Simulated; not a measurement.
The computed numbers are results of r²SCAN, scalar-relativistic (no spin polarisation) in a plane-wave PAW code at 500 eV, Γ-centred 8×8×8 mesh, 0.05 eV Gaussian smearing. The datasets are the program's generated set soft_2.

A crystal of composition BaX, relaxed at this level of theory, gives this pattern between 10° and 80°.

Cu Kα1 powder pattern (kinematic, no thermal factors).
```
2θ (°)  relative intensity
 20.66                   5
 29.38                 100
 36.19                   2
 42.03                  19
 47.27                   3
 52.10                  41
 60.95                  13
 65.08                   1
 69.08                  18
 76.79                   4
```

Question: Which lattice and cell does the pattern come from?

Answer: Cubic, space group Pm-3m (No. 221), a = 4.296 Å, b = 4.296 Å, c = 4.296 Å, α = 90.00°, β = 90.00°, γ = 90.00°. The line positions fix the lattice at most, not the space group, and lines under 1 % of the strongest aren't listed; this is the group of the computed cell.

A compound BaX has these computed properties.

* Band gap: zero (metallic)
* Density of states at the Fermi level: 0.63 states/(eV·atom)
* Bader charges: Ba 1.17; X -1.17 e
* Formation energy from the elements (0 K, uncorrected): -0.65 eV/atom
* Bulk modulus (Birch–Murnaghan): 28 GPa
* Pressure derivative B0′: 4.4

Sites: Ba on 1a, X on 1b.

Question: Which element is X?
A. Tl
B. Pb
C. Hg
D. Bi

Answer: B. X is Pb, so the compound is BaPb.

This is a trial structure made by placing the elements on a prototype's sites, so it needn't be the stable form.

For elements this heavy, spin–orbit coupling would shift levels and gaps; it isn't included here.

Cost: 6 of the runs behind this (r2SCAN single point; inputs of 2 atoms) took 2.9 to 15 s of wall time each (median 3.3 s), on 2 threads of Arm Neoverse V2. Launch command: `dft run input.yaml --threads 2 --pin off --max-ram 2662MiB --backend cpu --events-out ev --progress --plain --runs-dir out`. The hosts were shared, so the times are rough. The program was a development build.
